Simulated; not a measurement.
# InN: the cost of one run

Computed with an electronic-structure code (DFT PBE, scalar-relativistic, plane waves, PAW, unless a step's input says otherwise).

### Step 1. The structure to begin with

Symmetry: P6_3mc, No. 186, hexagonal system. Conventional cell: a = 3.533 Å, b = 3.533 Å, c = 5.693 Å, α = 90.00°, β = 90.00°, γ = 120.00°. In (site symmetry 3m) is surrounded by 4 N at 2.13 to 2.16 Å. N (site symmetry 3m) is surrounded by 4 In at 2.13 to 2.16 Å.

Structure file:

```cif
data_structure
_symmetry_space_group_name_H-M 'P6_3mc'
_symmetry_Int_Tables_number 186
_cell_length_a 3.5330
_cell_length_b 3.5330
_cell_length_c 5.6930
_cell_angle_alpha 90.000
_cell_angle_beta 90.000
_cell_angle_gamma 120.000
_cell_volume 61.54
loop_
_atom_site_label
_atom_site_type_symbol
_atom_site_symmetry_multiplicity
_atom_site_Wyckoff_symbol
_atom_site_fract_x
_atom_site_fract_y
_atom_site_fract_z
_atom_site_occupancy
In1 In 2 b 0.33333 0.66667 0.00000 1
N1 N 2 b 0.33333 0.66667 0.37500 1
```

The structure comes from the Crystallography Open Database.

### Step 2. A distortion that keeps the symmetry

The change: strain xx, yy, zz, yz, xz, xy = -3.5, -3.5, +2.5, +0.0, +0.0, +0.0 %; atoms moved by 0.03 Å root mean square, at most 0.03 Å.

Contents of input.yaml:

```yaml
crystal:
  lattice:
    - [3.40796713, 0.0, 0.0]
    - [-1.703983565, 2.9513861099, 0.0]
    - [0.0, 0.0, 5.83310473]
  atoms:
    - { symbol: In, position: [0.3333333333, 0.6666666667, 0.0052696294] }
    - { symbol: In, position: [0.6666666667, 0.3333333333, 0.5052696294] }
    - { symbol: "N", position: [0.3333333333, 0.6666666667, 0.3697303706] }
    - { symbol: "N", position: [0.6666666667, 0.3333333333, 0.8697303706] }
basis:
  ecutwfc: 420
kpoints:
  mp_grid: { grid: [12, 12, 8] }
hamiltonian:
  xc: pbe
scf:
  occupations: { method: gaussian, width: 0.1 }
output:
  forces: true
  stress: true
  eigenvalues: true
```

The run is started by

```sh
$ dft run input.yaml --threads 1 --pin off --max-ram 3584MiB --backend cpu --events-out ev --progress --plain --runs-dir out
```

**Question.** How long does this run take on 1 thread of Arm Neoverse V2, shared host, and how much memory does it need?

About 7.6 s, with a peak of 0.39 GiB.
